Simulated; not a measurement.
A crystal relaxed with r2SCAN has space group P3m1 (No. 156) and a = 3.919 Å, c = 12.919 Å.

| atom | site | x | y | z |
| --- | --- | --- | --- | --- |
| P | 1c | 0.6667 | 0.3333 | 0.9967 |
| As | 1c | 0.6667 | 0.3333 | 0.5026 |
| P | 1b | 0.3333 | 0.6667 | 0.7530 |
| As | 1b | 0.3333 | 0.6667 | 0.2463 |
| Xx | 1c | 0.6667 | 0.3333 | 0.8128 |
| Xx | 1c | 0.6667 | 0.3333 | 0.3129 |
| Xx | 1b | 0.3333 | 0.6667 | 0.5696 |
| Xx | 1b | 0.3333 | 0.6667 | 0.0560 |

The r2SCAN gap is direct at Γ: 1.19 eV. With HSE06 the gap is 1.58 eV and direct, at Γ. Meshes: r2SCAN 12×12×2, HSE06 6×6×2.

**Question.** Which element is Xx?
A. In
B. B
C. Al
D. Ga

**Answer.** D. Xx is Ga: Ga₂AsP as one 8-atom ordering (P3m1) on the wurtzite lattice. P has 4 Ga at 2.38–2.39 Å; As has 4 Ga at 2.42–2.45 Å; P has 4 Ga at 2.37–2.39 Å; As has 4 Ga at 2.42–2.46 Å; Ga has 4 P at 2.38–2.39 Å; Ga has 4 As at 2.42–2.45 Å; Ga has 1 P at 2.37 Å and 3 As at 2.42 Å; Ga has 3 P at 2.39 Å and 1 As at 2.46 Å.

These are computed values for a spin-unpolarised cell that may be hypothetical; none is a measurement.

Spin-orbit coupling is left out.

The meshes of the hybrids are coarse, so their gaps aren't converged to the digits shown.

Run times: 6 timed runs behind this (inputs of 8 atoms) took 31 s to 2 min of wall time each (median 68 s), on 2 threads of AMD EPYC 7R13 (Zen 3), plus one NVIDIA H100 GPU for 2 of the runs. The hosts were shared, and the program was a development build.
